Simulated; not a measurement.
Working through a comparison of enthalpies under pressure of two structures of ScF3

With the program through its Python package.

At the Python prompt:
```pycon
>>> import warnings
>>> import dft as az
>>> import numpy as np
>>> CUTOFF = 500
>>> KSPACING = 0.34
>>> FILLING = "gaussian"
>>> WIDTH_EV = 0.02
>>> def cu3au(first, second, a):
...     return (
...         az.Lattice.cubic(a)
...         .space_group(221)
...         .atom(first, (0, 0, 0))
...         .atom(second, (0, 0.5, 0.5))
...     )
...
>>> def reo3(first, second, a):
...     return (
...         az.Lattice.cubic(a)
...         .space_group(221)
...         .atom(first, (0, 0, 0))
...         .atom(second, (0.5, 0, 0))
...     )
...
>>> def solve(name, crystal, pressure=0.0):
...     calc = crystal.calculation()
...     calc = calc.functional(az.Functional.LDA).mixing("anderson", preconditioner="resta")
...     calc = calc.scf(lower_state_search="light").basis(CUTOFF)
...     calc = calc.kpoints(spacing=KSPACING).occupations(FILLING, width=WIDTH_EV)
...     calc = calc.relax(force_tolerance=0.01, max_steps=40, cell=True, pressure=pressure)
...     return calc.run(threads=1)
...
>>> def volume_per_atom(outcome):
...     return abs(np.linalg.det(outcome.lattice.cell_ang)) / len(outcome.lattice.sites)
...
>>> warnings.simplefilter("ignore")
>>> phases = {}
>>> phases["Cu3Au"] = cu3au("Sc", "F", 4.01)
>>> phases["ReO3"] = reo3("Sc", "F", 4.38)
>>> # H = E + PV, with 1 eV per cubic angstrom equal to 160.2 GPa
>>> pressures = [0, 5, 10, 20]
>>> enthalpy, volume = {name: [] for name in phases}, {name: [] for name in phases}
>>> for p in pressures:
...     for name, crystal in phases.items():
...         o = solve(name, crystal, pressure=p)
...         volume[name].append(volume_per_atom(o))
...         enthalpy[name].append(o.report["energy_sigma0_ev"] / len(o.lattice.sites) + p * volume[name][-1] / 160.21766)
...
>>> gap = np.array(enthalpy["ReO3"]) - np.array(enthalpy["Cu3Au"])
>>> rows = [(p, va, vb, 1000 * d) for p, va, vb, d in zip(pressures, volume["Cu3Au"], volume["ReO3"], gap)]
>>> print("| P (GPa) | V Cu3Au (A^3/atom) | V ReO3 (A^3/atom) | H(ReO3) - H(Cu3Au) (meV/atom) |")
| P (GPa) | V Cu3Au (A^3/atom) | V ReO3 (A^3/atom) | H(ReO3) - H(Cu3Au) (meV/atom) |
>>> print("| --- | --- | --- | --- |")
| --- | --- | --- | --- |
>>> for row in rows:
...     print(f"| {row[0]:d} | {row[1]:.3f} | {row[2]:.3f} | {row[3]:+.1f} |")
...
| 0 | 8.741 | 15.679 | -652.2 |
| 5 | 8.527 | 15.021 | -442.9 |
| 10 | 8.337 | 14.488 | -245.7 |
| 20 | 8.014 | 13.651 | +121.3 |
>>> crossings = [p0 - g0 * (p1 - p0) / (g1 - g0) for p0, p1, g0, g1 in zip(pressures, pressures[1:], gap, gap[1:]) if g0 * g1 < 0]
>>> print("crossing near", [round(float(p), 1) for p in crossings], "GPa") if crossings else print("no crossing in this range")
crossing near [16.7] GPa
```

The settings weren't tested for convergence. Spin is left out of this run. At a fixed pressure a relaxation lowers the enthalpy F + PV, while F alone can rise. Only these two structures are compared, at zero temperature and with their symmetry kept; either may be hypothetical, and another phase may be lower than both. Differences under 10 to 15 meV an atom lie within the error of mesh and functional. The cells are prototypes set up for this calculation and needn't exist. Timing: 50 s on 1 thread of Arm Neoverse V2 (shared host), peak memory 0.39 GiB.
